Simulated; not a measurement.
## Which arrangement of a defect in 4H-SiC is lowest?

Calculated with an electronic-structure code (density functional theory, PAW, plane waves); no spin–orbit coupling unless a column names it. Supercell Si127VC128, charge +1, a = 12.312 Å, b = 10.663 Å, c = 20.152 Å, α = 90.00°, β = 90.00°, γ = 90.00°, the single k point (¼, ¼, ¼) without its symmetry partners. All starts hold the same atoms, so total energies compare directly. Each was relaxed with PBEsol in a fixed cell.

Starts (places in fractions of the cell):
- start 1: V started on a Si site at (0.375, 0.417, 0.625) (h site)
- start 2: V started on a Si site at (0.500, 0.500, 0.500) (k site)

**Question.** Which start is likely to end lowest, and by about how much?

**Answer.** PBEsol: start 2, by 0.00 eV over the next.

| start | PBEsol energy above the lowest (eV) | moment (μB; PBEsol) | nearest atoms at the end (Å) |
| --- | --- | --- | --- |
| start 1 | 0.00 | 0.0‡ | C 1.90, C 1.91, C 1.91, C 1.92 |
| start 2 | 0.00 | 0 (no spin) | C 1.91, C 1.91, C 1.91, C 1.92 |

The two lowest structures lie within 0.01 eV by PBEsol, inside the errors of such a cell. Start 2 ran without spin and the others with it, so the order mixes two treatments.

Nearest atoms count from the first placed atom, else from the first vacant site. Each end is a point of small forces, not tested as a minimum, and a lower structure may exist that no start reached.

‡ the moment ended far from its start, and no run at another spin was made to compare.

Time and hardware: 3 timed runs behind this (inputs of 256 atoms) needed 12 s to 3.1 min of wall time each, on one NVIDIA GB200 or GB300 GPU, with 8 threads of Arm Neoverse V2. Launch command of the longest: `dft run in.yaml --threads 8 --pin off --max-ram 118750MiB --runs-dir r --events-out ev --progress --plain --backend cuda --devices 0, --max-vram 170GiB`. The hosts were shared, so the times are rough. The program was a development build.
